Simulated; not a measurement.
Two free-standing sheets computed with an electronic-structure code: MgS (honeycomb monolayer, relaxed with r2SCAN, a = 4.077 Å); TlS (GaSe-type monolayer, relaxed with r2SCAN, a = 4.001 Å). Levels count from the vacuum; they are Kohn-Sham or hybrid levels of free sheets, without interface dipoles, strain from stacking or quasiparticle shifts. Simulated, non-magnetic, generated structures, which need not be known phases.

| level | MgS valence top (eV) | MgS conduction bottom (eV) | TlS valence top (eV) | TlS conduction bottom (eV) |
| --- | --- | --- | --- | --- |
| PBE | -5.82 | -2.39 | -6.34 | -5.53 |
| r2SCAN | -6.09 | -1.98 | -6.61 | -5.58 |
| HSE06 | -6.53 | -2.05 | -6.89 | -5.47 |
| PBE0 | -6.92 | -1.72 | -7.24 | -5.19 |

Q: Work out the band offsets of the pair with HSE06.

A: Valence offset: -6.53 − (-6.89) = 0.36 eV, with MgS on top. Conduction offset: |-2.05 − (-5.47)| = 3.42 eV, with TlS lower.

Q: Which type of alignment is that, and where do carriers collect?

A: Type II: holes collect in MgS and electrons in TlS, across an interlayer gap of -5.47 − (-6.53) = 1.06 eV. All levels in the table give this type.

Q: What is the lattice mismatch?

A: (4.001 − 4.077)/4.077 = -1.9 %, so a stack forms a moiré pattern or strains both layers.

Q: Do the edges of TlS straddle the water redox levels at pH 0, −4.44 and −5.67 eV?

A: The conduction bottom, -5.47 eV, lies 1.03 eV below H⁺/H₂, and the valence top, -6.89 eV, 1.22 eV below O₂/H₂O: no.

Spin-orbit coupling is left out; in compounds of Pb, Bi, Tl or Hg it can lower a gap by up to about 1 eV, split its edges or invert the bands.

Where an edge lies off the special points, it is a point of the mesh or the k point where a search put PBE's edge or least direct gap, reused for the other functionals, whose own edges may lie a little apart; PBE's own value is read along its path and can be a few hundredths of an eV high.

The meshes of the hybrids are coarse, so their gaps aren't converged to the digits shown.

Wall-clock times with 2 atoms in the input, where recorded: PBE band structure, 5 s on 2 threads; r2SCAN single point, 8.5 s on 2 threads; r2SCAN relaxation, 20 s on one NVIDIA H100 GPU, with 2 threads; PBE relaxation, 21 s on one NVIDIA H100 GPU, with 2 threads; PBE0 single point, 33 s on one NVIDIA H100 GPU, with 2 threads; HSE06 single point, 33 s on one NVIDIA H100 GPU, with 2 threads. They ran on 2 threads of AMD EPYC 7R13 (Zen 3), plus one NVIDIA H100 GPU for 4 of the runs. The times give a sense of scale, and aren't a controlled comparison. The hosts were shared, and the program was a development build.
